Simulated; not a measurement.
All numbers below come from an electronic-structure code, DFT PBE, scalar-relativistic, plane waves, PAW. Settings: cutoff 420 eV, Γ-centred meshes spaced at most about 0.3 Å⁻¹, and about 0.25 Å⁻¹ or finer for metals (2π included), Gaussian smearing. Spin is collinear in cells that carry moments; the others ran without spin or lost their moments.

These are static total energies at zero pressure.

Two forms of Ni₄Pt were relaxed alike.

A. (no moments)

```xyz
5
Lattice="-2.8592 2.8592 1.8125 2.8592 -2.8592 1.8125 2.8592 2.8592 -1.8125" Properties=species:S:1:pos:R:3 pbc="T T T"
Ni    3.4107    1.1218    0.0000
Ni    1.1218    2.3077    0.0000
Ni    1.7374    0.5515    1.8125
Ni   -0.5515    1.7374    1.8125
Pt    0.0000    0.0000    0.0000
```

B. (parallel moments up to 0.8 μB)

```xyz
10
Lattice="2.6175 0.0000 0.0000 -1.3087 2.2668 0.0000 0.0000 0.0000 20.5829" Properties=species:S:1:pos:R:3 pbc="T T T"
Ni    0.0000    1.5112   19.6026
Ni    0.0000    1.5112    2.9312
Ni    0.0000    1.5112    7.3602
Ni    0.0000    1.5112   11.2718
Ni    1.3087    0.7556    0.9803
Ni    1.3087    0.7556    9.3111
Ni    1.3087    0.7556   13.2227
Ni    1.3087    0.7556   17.6517
Pt    0.0000    1.5112   15.4372
Pt    1.3087    0.7556    5.1457
```

Question: Which form is favoured at zero pressure, and by what margin per atom?

Answer: A is lower, by 74 meV/atom. A has Ni and Pt ordered on fcc sites, space group I4/m (No. 87), 11.9 Å³/atom and no gap on its mesh; B has Ni and Pt ordered on hcp sites, space group P6_3/mmc (No. 194), 12.2 Å³/atom and no gap. Counting all near atoms (those within 1.25 times the shortest distance at each site), A and B both have Ni 12, Pt 12. Their magnetic states differ too. Both come from invented guesses. Shaken at random and relaxed again, A came back. Checks on A: no imaginary mode on a 2×2×2 q mesh.

These runs have no spin–orbit coupling, which can matter for Pt. Another magnetic order may lie lower. Cells without such a test can be saddle points.
